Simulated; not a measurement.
**CsAuBr2 in 6 trial structures**

CsAuBr2 was placed in 6 structures, borrowed from other compounds or built from prototypes, and relaxed with PBEsol and then r2SCAN+rVV10, symmetry kept. Energies are static, from a final single point; gaps are the least over its mesh and special points. Computed values alone, no measurements; non-magnetic cells, some hypothetical.

```
                 start   ends in  volume (Å³/atom)  energy, r2SCAN+rVV10 (meV/atom)  gap, r2SCAN+rVV10 (eV)     shaken (PBEsol)
InAgSe2 type (No. 160)       R3m             39.56                              264                    0.40       falls 271 meV
 LiScO2 type (No. 141)  I4_1/amd             37.49                                0                    2.76        falls 50 meV
 AlCuO2 type (No. 166)      R-3m             54.24                               25                    3.60  returns (16 atoms)
 LiGaO2 type (No. 166)      R-3m             32.36                              164                    1.29       falls 223 meV
  KCrO2 type (No. 194)  P6_3/mmc             32.26                              162                    1.35       falls 202 meV
 MgZrN2 type (No. 141)  I4_1/amd             37.49                                0                    2.76        falls 50 meV
```
Energies count from the lowest cell; the last column tells what a randomly displaced small cell does when relaxed without symmetry, which tests only the distortions that fit it.

Of the symmetric cells the lowest is the one started from LiScO2 type (No. 141), which ends in I4_1/amd (No. 141), 25 meV an atom below the next (AlCuO2 type (No. 166)). PBEsol's relaxations put the cell from AlCuO2 type (No. 166) lowest instead. With PBEsol some shaken cells land within 15 meV an atom of the lowest symmetric one. Other structures, not tried here, could lie lower.

The start from MgZrN2 type (No. 141) relaxes into the same structure as LiScO2 type (No. 141). The falls are PBEsol's, in meV an atom on the shaken cell's own mesh; a cell that falls isn't a minimum, and its place in the table may change once it distorts.

The cells in order of energy (the first three):
- LiScO2 type (No. 141): I4_1/amd, 37.49 Å³ an atom. Cs is surrounded by 6 Br at 3.51–3.59 Å; Au is surrounded by 2 Br at 2.43 Å; Br is surrounded by 1 Au at 2.43 Å and 3 Cs at 3.51–3.59 Å.
- AlCuO2 type (No. 166): R-3m, 54.24 Å³ an atom. Cs is surrounded by 6 Br at 3.61 Å; Au is surrounded by 2 Br at 2.39 Å; Br is surrounded by 1 Au at 2.39 Å and 3 Cs at 3.61 Å.
- KCrO2 type (No. 194): P6_3/mmc, 32.26 Å³ an atom. Around Cs lie 6 Br at 3.50 Å; around Au lie 6 Br at 2.92 Å; around Br lie 3 Au at 2.92 Å and 3 Cs at 3.50 Å.

The lowest symmetric cell:
```
Cs Au Br
1.0
    -3.55302    3.55302    5.93883
     3.55302   -3.55302    5.93883
     3.55302    3.55302   -5.93883
Cs Au Br
2 2 4
Cartesian
  0.0000 0.0000 0.0000
  0.0000 3.5530 2.9694
  3.5530 0.0000 2.9694
  0.0000 0.0000 5.9388
  0.0000 0.0000 3.5123
  3.5530 0.0000 0.5428
  0.0000 0.0000 8.3654
  3.5530 0.0000 5.3960
```

Spin-orbit coupling is left out, which matters wherever the heavy atoms make up the band edges.

Wall-clock times: r2SCAN+rVV10 single point (6 runs, 4 to 8 atoms), 20 to 42 s each on 2 threads; PBEsol relaxation (12 runs, 4 to 16 atoms), 16 s to 7.7 min each on 2 threads, plus one NVIDIA H100 GPU for 6 of the runs; r2SCAN+rVV10 relaxation (6 runs, 4 to 8 atoms), 42 s to 1.8 min each on 2 threads. They ran on 2 threads of AMD EPYC 7R13 (Zen 3), plus one NVIDIA H100 GPU for 6 of the runs. Each time covers all that its run computed. The hosts were shared, so the times are rough. The program was a development build.
